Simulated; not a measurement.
## Energy ranking of Zn₂Sb₃O₂ structures

Method: DFT PBE, scalar-relativistic, plane waves, PAW. All cells share a 420 eV cutoff and Γ-centred k meshes spaced at most about 0.3 Å⁻¹ (about 0.25 or finer for metals, 2π included). No spin polarisation.

Formation energies are uncorrected and refer to the elements' standard structures at the same level (O₂ as a molecule).

These are static total energies at zero pressure. The comparison covers the computed candidates alone. Weakly bound directions are ill-defined at this level, which has no dispersion term (P4mm, P-3m1), and this can change margins and order among such cells. Spin–orbit coupling, which can matter for Sb, is left out. In P3m1, P4mm, P-3m1, I4/mmm an odd number of electrons in the primitive cell allows no gap without spin; a larger cell or a magnetic state could open one.

Invented guesses were relaxed alike, and ends that match in structure were merged. ΔE counts from the first row. Coordination counts Sb or Zn atoms around O (for each partner element, those within 1.25 times its shortest distance or 1.15 times the sum of covalent radii, where it is the nearest in units of that sum or under 1.3; a plus sign parts groups by distance over the sum of covalent radii). The ends were matched against large subsets of the Crystallography Open Database and the Materials Project, so a missing match doesn't prove that a structure is unreported.

```
#                                        reached from  type and space group  atoms  Å³/atom  coordination  ΔE (meV/atom)  gap on mesh (eV)  in databases
1  a relaxed cell, shaken at random and relaxed again        P3m1 (No. 156)      7     19.4           O 4              0              0.00      no match
2                 a cell proposed by chemical analogy         P4mm (No. 99)      7     19.1           O 5             74              0.00      no match
3                 a cell proposed by chemical analogy       P-3m1 (No. 164)      7     20.3         O 3+1            107              0.00      no match
4                 a cell proposed by chemical analogy      I4/mmm (No. 139)      7     22.7           O 4            181              0.00      no match
```

The lowest: Space group P3m1 (No. 156), trigonal, a = 3.272 Å, c = 14.664 Å. Around Zn on its first site lie 3 O at 2.01 Å and 1 Sb at 2.76 Å; around Zn on its second site lie 4 O at 2.00–2.01 Å; Sb on its first site is surrounded by 1 O at 2.29 Å and 7 Sb at 3.18–3.27 Å; Sb on its second site is surrounded by 1 Zn at 2.76 Å, 1 Sb at 3.08 Å and 6 Sb at 3.27 Å; O on its first site has 4 Zn at 2.00–2.01 Å; 2 more sites not described. Its energy over the elements is −0.66 eV/atom. It lies below the elements, which doesn't yet make it stable against other compounds or structures. An observed structure of this formula, if there is one, may be missing.

```
Zn Sb O
1.0
     3.27240    0.00000    0.00000
    -1.63620    2.83398    0.00000
     0.00000    0.00000   14.66364
Zn Sb O
2 3 2
Direct
  0.33333 0.66667 0.39148
  0.66667 0.33333 0.57482
  0.33333 0.66667 0.77689
  0.33333 0.66667 0.20349
  0.33333 0.66667 0.99379
  0.66667 0.33333 0.43870
  0.33333 0.66667 0.62084
```

The second: Space group P4mm (No. 99), tetragonal, a = 3.024 Å, c = 14.656 Å. Zn on its first site has 5 O at 2.11–2.14 Å; Zn on its second site has 5 O at 2.14–2.24 Å, 8 Zn at 3.02–3.03 Å and 1 Sb at 3.19 Å; Sb on its first site is surrounded by 5 Sb at 3.02–3.03 Å and 1 O at 3.16 Å; O on its first site has 5 Zn at 2.11–2.14 Å; 3 more sites not described. Counting Sb or Zn atoms around O, the first has O 4 and the second has O 5. The second holds Sb–Sb nets (shortest 3.02 Å); in the first the shortest Sb–Sb distance is 3.08 Å, near bonding range too. Cells relaxed within their symmetry can be saddle points. Some types were kept out of the candidates beforehand, so the set may lack a known form.
